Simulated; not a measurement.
# ZnO2: the cost of one run

Method: DFT PBE+D3(BJ), scalar-relativistic, plane waves, PAW.

18 further runs of the same task are left out: 18 set aside as unsound or not needed. Runs told in other sessions of the task aren't counted.

### Step 1. The structure to begin with

It takes space group Cm (No. 8, monoclinic). Conventional cell: a = 5.667 Å, b = 3.272 Å, c = 17.000 Å, α = 90.00°, β = 90.00°, γ = 90.00°. Zn (site symmetry m) has 4 O at 1.53 to 1.89 Å in its first shell of neighbours. Around O (site symmetry m) lie 1 O at 1.07 Å. O (site symmetry m) is surrounded by 1 O at 1.07 Å and 1 Zn at 1.53 Å.

As a file:

```cif
data_structure
_symmetry_space_group_name_H-M 'P 1'
_symmetry_Int_Tables_number 1
_cell_length_a 3.2719
_cell_length_b 3.2719
_cell_length_c 17.0000
_cell_angle_alpha 90.000
_cell_angle_beta 90.000
_cell_angle_gamma 120.000
_cell_volume 157.60
loop_
_atom_site_label
_atom_site_type_symbol
_atom_site_fract_x
_atom_site_fract_y
_atom_site_fract_z
_atom_site_occupancy
Zn1 Zn 0.33333 0.66667 0.23529 1
O1 O 0.66667 0.33333 0.23529 1
O2 O 0.55556 0.44444 0.28647 1
```

This is the geometry of the first run shown, built on a cell relaxed beforehand with the same method.

### Step 2. Plan of the line

Atoms count from 1 in the order of the input.

O is moved along a line over the surface and along the normal, above a rigid substrate.

First coordinate, position of O3 along the long diagonal of the hexagonal surface cell, from above Zn1: 9 values from 0.00 to 5.04 Å, periodic. Second coordinate, height of O3 above the plane of Zn1: 8 values from −0.30 to 3.63 Å.

Nothing else is relaxed. Points are written as (first, second).

### Step 3. Point (1.26 Å, 0.87 Å)

The cell repeats along c, and a dipole correction in the vacuum removes the field between the copies.

File input.yaml:

```yaml
crystal:
  lattice:
    - [3.2718507662, 0.0, 0.0]
    - [-1.6359253831, 2.8335058809, 0.0]
    - [0.0, 0.0, 17.0]
  atoms:
    - { symbol: Zn, position: [0.3333333333, 0.6666666667, 0.2352941176] }
    - { symbol: O, position: [0.6666666667, 0.3333333333, 0.2352941176] }
    - { symbol: O, position: [0.5555555556, 0.4444444444, 0.2864705882], spin: 2.0 }
basis:
  ecutwfc: 420
kpoints:
  mp_grid: { grid: [9, 9, 1] }
hamiltonian:
  xc: pbe
  pseudopotentials: { kind: paw, paw: { folder: soft_1 } }
  dispersion: d3bj
scf:
  occupations: { method: gaussian, width: 0.05 }
output:
  forces: true
  eigenvalues: true
  populations: true
magnetization:
  spin_polarized: true
efield:
  axis: 3
  dipole_correction: true
  ramp_width: 0.04
```

Command:

```console
$ dft run input.yaml --threads 1 --pin off --max-ram 3072MiB --backend cpu --events-out ev --progress --plain --runs-dir out
```

**Question.** How long does this run take on 1 thread of Arm Neoverse V2, shared host, and how much memory does it need?

About 24 s, with a peak of 0.41 GiB.
